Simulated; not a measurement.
**Trial structures of Be6S: starts and ends**

Computed with an electronic-structure code, DFT PBE, scalar-relativistic, plane waves, PAW. All cells share a 420 eV cutoff and Γ-centred k meshes spaced about 0.3 Å⁻¹ or finer (0.25 for metals, 2π included). No spin polarisation in the final relaxations.

Each guess was relaxed in cell and atoms at zero pressure, within the symmetry of its start. These are static total energies at zero pressure. Coordination counts Be atoms around S (those within 1.25 times the shortest such distance or 1.15 times the sum of covalent radii; a plus sign parts nearer from farther groups; the shortest distance is added where it is long for a bond).

```csv
guess,made from,start group,V start (Å³/atom),end group,V end (Å³/atom),coordination at the end,gap on mesh (eV),E over the lowest end (meV/atom)
1,a cell proposed by chemical analogy,P31m,9.7,P31m,11.2,S 3+1,0,8
2,a cell proposed by chemical analogy,I4/mmm,9.2,I4/mmm,9.8,S 8 from 2.4 Å,0,0
3,TeF6 type,R-3,9.2,R-3,10.4,S 6,0,104
4,a cell proposed by chemical analogy,P-31m,9.2,?,?,?,?,?
5,a cell proposed by chemical analogy,P4/mmm,9.2,P4/mmm,9.7,S 8 from 2.4 Å,0,20
```

Guess 4 as it starts:

```cif
data_structure
_symmetry_space_group_name_H-M 'P-31m'
_symmetry_Int_Tables_number 162
_cell_length_a 3.9500
_cell_length_b 3.9500
_cell_length_c 4.7500
_cell_angle_alpha 90.000
_cell_angle_beta 90.000
_cell_angle_gamma 120.000
_cell_volume 64.18
loop_
_atom_site_label
_atom_site_type_symbol
_atom_site_symmetry_multiplicity
_atom_site_Wyckoff_symbol
_atom_site_fract_x
_atom_site_fract_y
_atom_site_fract_z
_atom_site_occupancy
Be1 Be 6 k 0.66670 0.66670 0.32000 1
S1 S 1 a 0.00000 0.00000 0.00000 1
```

**Question.** Predict the end of this guess and its energy over the lowest end.

**Answer.** It ends in space group P-31m (No. 162), with a = 3.873 Å, c = 5.580 Å, 10.4 Å³/atom and no gap. It lies 91 meV/atom over the lowest end, above guess 5 and below guess 3. Counting Be atoms around S, this end has S 6 and the lowest (guess 2) has S 8 from 2.4 Å.

```cif
data_structure
_symmetry_space_group_name_H-M 'P 1'
_symmetry_Int_Tables_number 1
_cell_length_a 3.8733
_cell_length_b 3.8733
_cell_length_c 5.5796
_cell_angle_alpha 90.000
_cell_angle_beta 90.000
_cell_angle_gamma 120.000
_cell_volume 72.49
loop_
_atom_site_label
_atom_site_type_symbol
_atom_site_fract_x
_atom_site_fract_y
_atom_site_fract_z
_atom_site_occupancy
Be1 Be 0.66511 0.66511 0.33531 1
Be2 Be 0.33489 0.00000 0.33531 1
Be3 Be 0.00000 0.33489 0.33531 1
Be4 Be 0.66511 0.00000 0.66469 1
Be5 Be 0.00000 0.66511 0.66469 1
Be6 Be 0.33489 0.33489 0.66469 1
S1 S 0.00000 0.00000 0.00000 1
```

Energies over the elements count from the elements' standard structures at the same level, with no fitted energy shifts.

**Question.** Is the lowest end bound against the elements?

**Answer.** No: its formation energy is +0.09 eV/atom. A positive value: parting into the elements would lower its energy.

For metals, differences of a few meV/atom aren't resolved. The zero gap of P31m may come from the functional, which often closes small gaps, or the cell may be a true semimetal. The reference form of S is held partly by dispersion forces, which this level lacks. With atoms moved at random, P4/mmm (by 85 meV/atom) fell into a lower structure; P31m came back. Without a clear test, and held by symmetry: I4/mmm, P-31m and R-3. A lower structure may well exist outside this small set. Some structure types and database cells were kept out of the candidates from the start, so a known form may be missing.

Sulfur coordination alone doesn't order these ends. The sixfold ones lie highest, but the open 3+1 arrangement nearly matches the best eightfold one. At this composition sulfur can take up only a small share of the beryllium valence electrons, so the rest must go into Be–Be bonding, and the energy probably reflects how well each cell serves both kinds of bond. The eightfold contacts, from 2.4 Å, are long for Be–S, which suggests that I4/mmm gains more from its beryllium network than from strong individual bonds to sulfur. In guess 4, c grows from 4.7500 to 5.580 Å while a shrinks slightly: sulfur pries apart close-packed beryllium double layers that stay compact.

The positive formation energy doesn't mean that Be–S bonding is weak. Zinc-blende BeS, with short tetrahedral bonds, is strongly bound, so a mixture of BeS and beryllium metal should lie below the elements and well below all these ends. Separation into those two phases is therefore the more telling test of Be6S.

Run times: 10 of the runs behind this (PBE cell relaxation; inputs of 7 atoms) took 18 s to 2.5 min of wall time each (median 62 s), on one thread of Intel Xeon at 2.5 GHz (Skylake/Cascade Lake). Launch command: `dft run input.yaml --threads 1 --pin off --max-ram 2560MiB --backend cpu --events-out ev --progress --plain --runs-dir out`. The hosts were shared with other jobs. The program was a development build.
